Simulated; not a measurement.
Below is a relaxed structure of Nb₂MoS₆. The cell was found from a structure generator's guess, not taken from experiment.

Computed with DFT PBE, scalar-relativistic, plane waves, PAW. Cutoff 420 eV, Γ-centred mesh, Gaussian smearing, no spin polarisation.

```xyz
9
Lattice="2.8718 -4.9738 0.0000 2.8718 4.9738 0.0000 -1.9160 0.0000 6.7661" Properties=species:S:1:pos:R:3 pbc="T T T"
Nb    2.8718   -1.6582    0.0000
Nb    2.8718    1.6582    0.0000
Mo    0.0000    0.0000    0.0000
S     2.8810   -1.6391    5.2113
S     2.8810    1.6391    5.2113
S    -0.0233    0.0000    5.2118
S     0.9465   -1.6391    1.5548
S     0.9465    1.6391    1.5548
S     3.8508    0.0000    1.5544
```

Formation energies are uncorrected and refer to the elements' standard structures at the same level.

Question: Find its symmetry and describe it.

Answer: C2/m (No. 12). Conventional cell: a = 5.744 Å, b = 9.948 Å, c = 7.032 Å, β = 105.8°. Nb is surrounded by 6 S at 2.47 Å, 3 Mo at 3.32 Å and 3 Nb at 3.32 Å; around Mo lie 6 S at 2.45 Å and 6 Nb at 3.32 Å; around S on a site of symmetry 1 lie 1 Mo at 2.45 Å and 2 Nb at 2.47 Å; S on a site of symmetry m is surrounded by 1 Mo at 2.45 Å and 2 Nb at 2.47 Å.

Question: How far does it lie from the elements in energy?

Answer: −0.89 eV/atom. A negative formation energy is needed for stability but isn't enough: competing phases decide.

Question: Is it a metal?

Answer: Yes, bands cross the Fermi level on the 8×8×6 mesh.

The last run used an 8×8×6 mesh (in the run's order of axes) for its 9-atom cell and Gaussian smearing of 0.10 eV. Weakly bound directions are ill-defined at this level, which has no dispersion term. The reference form of S is held partly by dispersion forces, which this level lacks. A later test with randomly moved atoms led to a structure 10 meV/atom lower, so this end is a saddle point or a shallow minimum.

Wall-clock times with 9 atoms in the input, where recorded: PBE single point, 29 s; PBE cell relaxation (2 runs), 84 s to 2.4 min each. They ran on 4 threads of Intel Xeon at 2.7 GHz. Launch command: `dft run input.yaml --threads 4 --pin off --max-ram 8192MiB --backend cpu --events-out ev --progress --plain --runs-dir out`. Each time covers all that its run computed. The hosts were shared, so the times are rough. The program was a development build.
